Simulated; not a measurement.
# Lattice vibrations of YSi₂Rh₂ at Γ

Computed with an electronic-structure code, DFT PBE, scalar-relativistic, plane waves, PAW. Plane waves to 420 eV; Γ-centred k mesh 10×10×10; Gaussian smearing of 0.10 eV. No spin polarisation. Phonons by linear response, acoustic sum rule imposed.

The cell, relaxed at this level:
```xyz
5
Lattice="-2.0291 2.0291 5.0006 2.0291 -2.0291 5.0006 2.0291 2.0291 -5.0006" Properties=species:S:1:pos:R:3 pbc="T T T"
Y     0.0000    0.0000    0.0000
Si    0.0000    0.0000    3.7814
Si    0.0000    0.0000    6.2197
Rh    2.0291    0.0000    2.5003
Rh    0.0000    2.0291    2.5003
```

The cell has the ThCr2Si2 type, in a space group that the part of the Crystallography Open Database at hand lists for this formula; it was reached from a generator's guess. In a metal, frequencies depend on the k mesh and the smearing, soft modes most.

Question: Is this structure stable against zone-centre distortions?

Answer: Yes, at Γ: no optical mode is imaginary. Strains and other wave vectors aren't tested by this run.

Question: List the optical modes at Γ (i marks imaginary ones).

Answer:
```
frequency (meV)  degeneracy
           16.4           2
           18.2           1
           19.8           1
           26.1           2
           39.1           1
           41.4           2
           42.5           2
           53.4           1
```

Timing: the PBE phonon run behind this took 2.6 min on 3 threads of Intel Xeon Platinum 8259CL (Skylake/Cascade Lake), with a peak memory of 1.8 GiB. Launch command: `dft run input.yaml --threads 3 --pin off --max-ram 7680MiB --backend cpu --events-out ev --progress --plain --runs-dir out`. The host was shared, and the program was a development build.
